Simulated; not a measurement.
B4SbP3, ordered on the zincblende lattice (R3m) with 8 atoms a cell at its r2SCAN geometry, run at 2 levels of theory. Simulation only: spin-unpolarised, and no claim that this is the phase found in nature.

The r2SCAN input:
```yaml
crystal:
  lattice:
    - [1.6697774649, 0.9640464689, 10.941957101]
    - [-1.6697774649, 0.9640464689, 10.941957101]
    - [0.0, -1.9280929378, 10.941957101]
  atoms:
    - { symbol: P, position: [0.0035108921, 0.0035108921, 0.0035108921] }
    - { symbol: P, position: [0.7494411062, 0.7494411062, 0.7494411062] }
    - { symbol: P, position: [0.4954449727, 0.4954449727, 0.4954449727] }
    - { symbol: Sb, position: [0.2506093624, 0.2506093624, 0.2506093624] }
    - { symbol: B, position: [0.6895978511, 0.6895978511, 0.6895978511] }
    - { symbol: B, position: [0.4354680413, 0.4354680413, 0.4354680413] }
    - { symbol: B, position: [0.1808565908, 0.1808565908, 0.1808565908] }
    - { symbol: B, position: [0.9450711834, 0.9450711834, 0.9450711834] }
kpoints:
  mp_grid: { grid: [8, 8, 8] }
  band_path:
    path:
      - [0.0, 0.0, 0.0]
      - [-0.5, -0.5, -0.5]
      - [-0.5, -0.171841718, -0.828158282]
      - [-0.171841718, 0.171841718, -0.5]
      - [0.0, 0.0, -0.5]
      - [0.0, 0.335920859, -0.335920859]
      - [-0.335920859, 0.0, -0.664079141]
      - [-0.5, 0.0, -0.5]
      - [0.234375, 0.234375, -0.182292]
    npoints: 1
hamiltonian:
  xc: r2scan
scf:
  occupations: { method: fixed }
  n_extra_bands: 6
output:
  forces: true
  stress: true
  eigenvalues: true
  write_density: true
  write_potential: true
  elf: true
  volumetric_format: npy
```

Main results, then, where recorded, the levels near the gap in eV from the Fermi energy (columns number the bands from 0), one row a point of the path (Γ, T, H₂, H₀, L, S₀, S₂, F, (0.234, 0.234, -0.182)):
```
Crystal: 8 atoms, lattice volume = 105.682 Å³
Symmetry: 6 space group operations
Space group: R3m (ITA 160)
```
```
Basis set: ecut = 500 eV, 2625 PW (Γ), FFT grids on a1−a2, a2, −a2+a3
Bands: 27, of which v1, the nominal top of the filled ones, is band 21 counted from 1 (20 counted from 0)
k-points: 65 of 512 (time reversal used)
Free energy (F): -9404.054014 eV
Fermi energy:    10.591329 eV
--- Forces (eV/Å), atoms counted from 1 ---
  atom   1  P       0.00000      0.00000      0.00073
  atom   2  P       0.00000      0.00000      0.00006
  atom   3  P       0.00000      0.00000      0.00007
  atom   4  Sb      0.00000      0.00000    -0.00127
  atom   5  B       0.00000      0.00000      0.00007
  atom   6  B       0.00000      0.00000      0.00001
  atom   7  B       0.00000      0.00000      0.00070
  atom   8  B       0.00000      0.00000    -0.00034
--- Stress (GPa, compression-positive) ---
       -0.002185       0.000000       0.000000
        0.000000      -0.002185       0.000000
        0.000000       0.000000       0.001315
  P = ⅓ Tr σ = -0.0010 GPa (-0.010 kbar)
```
```tsv
band_16	band_17	band_18	band_19	band_20	band_21	band_22	band_23
-1.893	-1.893	-1.115	0.000	0.000	1.910	2.242	2.390
-2.651	-1.786	-1.786	-0.126	-0.126	1.914	2.232	2.628
-6.253	-4.806	-4.790	-4.325	-3.844	1.816	1.983	2.957
-6.253	-4.806	-4.790	-4.325	-3.844	1.816	1.983	2.957
-4.734	-4.071	-3.831	-3.506	-2.418	0.481	1.063	1.944
-6.217	-4.939	-4.677	-4.343	-3.808	1.675	2.303	2.581
-6.217	-4.939	-4.677	-4.343	-3.808	1.675	2.303	2.581
-5.063	-4.531	-3.794	-2.747	-2.231	0.370	0.692	1.346
-4.550	-4.117	-3.543	-3.504	-2.211	0.292	1.012	1.459
```

r2SCAN gives an indirect gap of 0.29 eV, from Γ to k = (0.234, 0.234, -0.182); the least direct gap is 1.91 eV at Γ.

Q: In the first input these blocks are replaced (the band path and keys that only write files left aside):
```yaml
kpoints:
  mp_grid: { grid: [6, 6, 6] }
hamiltonian:
  xc: hse06
```
What comes out?

A:
```
Basis set: ecut = 420 eV, 2077 PW (Γ), FFT grids on a1−a2, a2, −a2+a3
Bands: 27, of which v1, the nominal top of the filled ones, is band 21 counted from 1 (20 counted from 0)
k-points: 32 of 216 (time reversal used)
Exchange kernel: α = 0.2500, screened, ω = 0.2079 Å⁻¹, Wigner–Seitz truncation, v(0) = 1045.4437 eV·Å³, q-mesh 6×6×6
hybrid outer 1: dexx = +1.353e-2 eV, tail = 2.57e-5 eV
hybrid outer 2: dexx = +6.021e-7 eV, tail = 8.45e-9 eV, Δε = 8.48e-4 eV, ΔF = 3.13e-3 eV/Å
Free energy (F): -9382.443240 eV
Fermi energy:    10.306309 eV
--- Forces (eV/Å), atoms counted from 1 ---
  atom   1  P       0.00000      0.00000      0.05606
  atom   2  P       0.00000      0.00000      0.02999
  atom   3  P       0.00000      0.00000      0.00757
  atom   4  Sb      0.00000      0.00000      0.02531
  atom   5  B       0.00000      0.00000    -0.03526
  atom   6  B       0.00000      0.00000    -0.02240
  atom   7  B       0.00000      0.00000      0.02509
  atom   8  B       0.00000      0.00000    -0.08645
--- Stress (GPa, compression-positive) ---
       -1.418080       0.000000       0.000000
        0.000000      -1.418080       0.000000
        0.000000       0.000000      -1.562151
  P = ⅓ Tr σ = -1.4661 GPa (-14.661 kbar)
```
```tsv
band_16	band_17	band_18	band_19	band_20	band_21	band_22	band_23
-1.986	-1.986	-1.198	0.000	0.000	2.447	2.791	3.008
-2.774	-1.877	-1.877	-0.109	-0.109	2.446	2.786	3.189
-6.566	-5.027	-5.005	-4.529	-3.973	2.256	2.458	3.416
-6.566	-5.027	-5.005	-4.529	-3.973	2.256	2.458	3.416
-4.950	-4.261	-3.962	-3.664	-2.524	0.941	1.514	2.381
-6.526	-5.163	-4.891	-4.544	-3.939	2.124	2.779	3.038
-6.526	-5.163	-4.891	-4.544	-3.939	2.124	2.779	3.038
-5.286	-4.734	-3.965	-2.867	-2.337	0.822	1.106	1.834
-4.756	-4.296	-3.700	-3.634	-2.313	0.735	1.453	1.927
```
HSE06 gives an indirect gap of 0.74 eV, from Γ to k = (0.234, 0.234, -0.182); the least direct gap is 2.45 eV at Γ. The mean pressure at these positions is -1.5 GPa, compression counted positive. (The program warns that its thresholds are loose for a hybrid's stress.)

The hybrids run on coarser meshes, which limits their stresses and small splittings of levels.

Totals of different functionals can't be compared.

Spin-orbit coupling is left out, which matters wherever the heavy atoms make up the band edges.

Timing: 5 timed runs behind this (inputs of 8 atoms) took 6.9 s to 4.2 min of wall time each (median 41 s), on 4 threads of Arm Neoverse V2. Among them: r2SCAN single point, 14 s; r2SCAN relaxation, 43 s; HSE06 single point, 4.2 min. Launch command: `dft run input.yaml --threads 4 --pin off --max-ram 6451MiB --backend cpu --events-out ev --progress --plain --runs-dir out`. Each time covers all that its run computed. The hosts were shared, so the times are rough. The program was a development build.
